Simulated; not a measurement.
**Cd$_{4}$SeS$_{3}$: computed properties**

Computed with DFT PBE, scalar-relativistic, plane waves, PAW.

Cutoff 420 eV; k points 6×6×4 on the computed 8-atom cell (Γ-centred); Gaussian smearing, width 0.02 eV; no spin polarisation.

The structure is relaxed at this level of theory with its symmetry kept, and needn't be the ground state of this composition.

Space group P-4m2 (No. 115), tetragonal, a = 4.242 Å, c = 11.961 Å. Cd on its first site is surrounded by 4 S at 2.57 Å; Cd on its second site has 2 S at 2.58 Å and 2 Se at 2.66 Å; Se has 4 Cd at 2.66 Å; around S on a site of symmetry -4m2 lie 4 Cd at 2.57 Å; around S on a site of symmetry 2mm lie 4 Cd at 2.57–2.58 Å.

- Volume per atom: 26.90 Å³
- Formation energy from the elements' standard states (uncorrected): -0.648 eV/atom
- Kohn–Sham band gap: 0.84 eV, direct at Γ
- Orbital (Löwdin) character of the top 1 eV of the valence band: S 3p 58 %, Se 4p 33 %
- Orbital (Löwdin) character of the lowest 1 eV of the conduction band: Cd 5s 56 %, S 3p 17 %, S 3s 14 %
- Electron masses at the edge by direction of the standard setting (m_e; one valley, along these axes only; no spin-orbit coupling): x: 0.099; y: 0.099; z: 0.10
- Hole masses at the edge by direction of the standard setting (m_e; one valley, along these axes only; no spin-orbit coupling): x: 4.1, 0.096; y: 4.1, 0.096; z: 0.92, 0.92
- Bader charge by site (e): Cd (2 in the cell) 0.85, Cd (2 in the cell) 0.79, Se (1 in the cell) -0.73, S (1 in the cell) -0.86, S (2 in the cell) -0.85

The cell was found from a structure generator's guess, not taken from experiment. Kohn–Sham gaps at this level usually fall short of measured ones. Löwdin shares on free-atom orbitals overweight diffuse shells in the empty bands.

Wall time of the runs with 8 atoms in the input, where recorded: PBE cell relaxation, 2.4 min; PBE single point, 5.1 min. They ran on one thread of Intel Xeon Platinum 8259CL (Skylake/Cascade Lake). Launch command: `dft run input.yaml --threads 1 --pin off --max-ram 2560MiB --backend cpu --events-out ev --progress --plain --runs-dir out`. Each time covers all that its run computed. The hosts were shared with other jobs. The program was a development build.
